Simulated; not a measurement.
The calculation used DFT PBE, scalar-relativistic, plane waves, PAW. Settings of the last relaxation (10-atom cell): 420 eV, 12×12×12 k points, Gaussian smearing of 0.01 eV, no spin polarisation.

Energies over the elements count from the elements' standard structures at the same level, with no fitted energy shifts.

Problem. Propose a candidate for a tetragonal narrow-gap semiconductor with formula Al2Ga3Sb5, with a gap near 0.2 eV, a formation energy near −0.17 eV/atom and a density near 4.82 g/cm³, in a cell of 10 atoms.

Solution. Al2Ga3Sb5, space group I-4m2 (No. 119). Around Al lie 4 Sb at 2.69 Å; around Ga on a site of symmetry -4m2 lie 4 Sb at 2.69 Å; Ga on a site of symmetry 2mm has 4 Sb at 2.69 Å; Sb on a site of symmetry 2mm is surrounded by 2 Ga at 2.69 Å and 2 Al at 2.69 Å; 2 more sites not described.

```cif
data_structure
_symmetry_space_group_name_H-M 'I-4m2'
_symmetry_Int_Tables_number 119
_cell_length_a 4.3982
_cell_length_b 4.3982
_cell_length_c 31.0846
_cell_angle_alpha 90.000
_cell_angle_beta 90.000
_cell_angle_gamma 90.000
_cell_volume 601.32
loop_
_atom_site_label
_atom_site_type_symbol
_atom_site_symmetry_multiplicity
_atom_site_Wyckoff_symbol
_atom_site_fract_x
_atom_site_fract_y
_atom_site_fract_z
_atom_site_occupancy
Al1 Al 4 f 0.00000 0.50000 0.35005 1
Ga1 Ga 2 d 0.50000 0.00000 0.25000 1
Ga2 Ga 4 f 0.50000 0.00000 0.45017 1
Sb1 Sb 4 e 0.50000 0.50000 0.20001 1
Sb2 Sb 4 e 0.50000 0.50000 0.40012 1
Sb3 Sb 2 b 0.50000 0.50000 0.00000 1
```

- Volume per atom: 30.07 Å³
- Density: 4.82 g/cm³
- Energy over the elements: −0.166 eV/atom
- Gap on the 12×12×12 mesh of the 10-atom cell: 0.24 eV

It was reached by relaxing an invented guess, and it needn't be the stable form of this composition. Other answers may fit too; this one was computed.

These runs have no spin–orbit coupling, which can matter for Sb. Kohn–Sham gaps at this level usually fall short of measured ones. The missing spin–orbit coupling can work the other way here. Small gaps are read on the mesh alone, and bands can cross between its points. A later test with randomly moved atoms came back to the same energy, though modes that don't fit the test's cell weren't probed.

Wall times with 10 atoms in the input, where recorded: PBE single point, 12 s; PBE cell relaxation, 3 min. They ran on 4 threads of Intel Xeon Platinum 8488C (Sapphire Rapids). Launch command: `dft run input.yaml --threads 4 --pin off --max-ram 8192MiB --backend cpu --events-out ev --progress --plain --runs-dir out`. Each time covers all that its run computed. The hosts were shared with other jobs. The program was a development build.
